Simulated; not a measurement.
# Relativity in CsCl

```xyz
2
Lattice="0.0000 3.9102 3.9102 3.9102 0.0000 3.9102 3.9102 3.9102 0.0000" Properties=species:S:1:pos:R:3 pbc="T T T"
Cs    0.0000    0.0000    0.0000
Cl    1.9551    1.9551    1.9551
```

Atoms are numbered in the order listed.

Conventional cell: a = 7.820 Å, b = 7.820 Å, c = 7.820 Å, α = 90.00°, β = 90.00°, γ = 90.00°. Cs (atom 1) is surrounded by 4 Cl at 3.39 Å. Cl (atom 2) has 4 Cs at 3.39 Å as nearest neighbours.

The structure comes from a relaxation in the same program, started in the zincblende type, and has space group F-43m. Whether it is a known phase or the ground state wasn't checked.

One fixed cell is solved with PBE by full-potential LAPW under different relativistic treatments. Pressure is positive in compression.

Numerical set-up: a Γ-centred 10×10×10 k mesh, Fermi–Dirac smearing of 0.03 eV, basis error target 1 meV/atom, no spin polarisation.

```csv
setting,P (GPa),gap on the k mesh (eV)
scalar-relativistic,0.01,4.33
non-relativistic,?,?
with spin–orbit coupling,0.00,4.29
"scalar-relativistic, inner shells corrected to Dirac",0.01,4.33
```

What belongs in the row "non-relativistic", column "P (GPa)"?

0.11.

What belongs in the row "non-relativistic", column "gap on the k mesh (eV)"?

4.53.

Time and hardware: 4 timed runs behind this (inputs of 2 atoms) needed 16 to 96 s of wall time each, on one thread of Arm Neoverse V2. Launch command: `dft run input.yaml --threads 1 --pin off --max-ram 2048MiB --backend cpu --events-out ev --progress --plain --runs-dir out`. The hosts were shared, and the program was a development build.
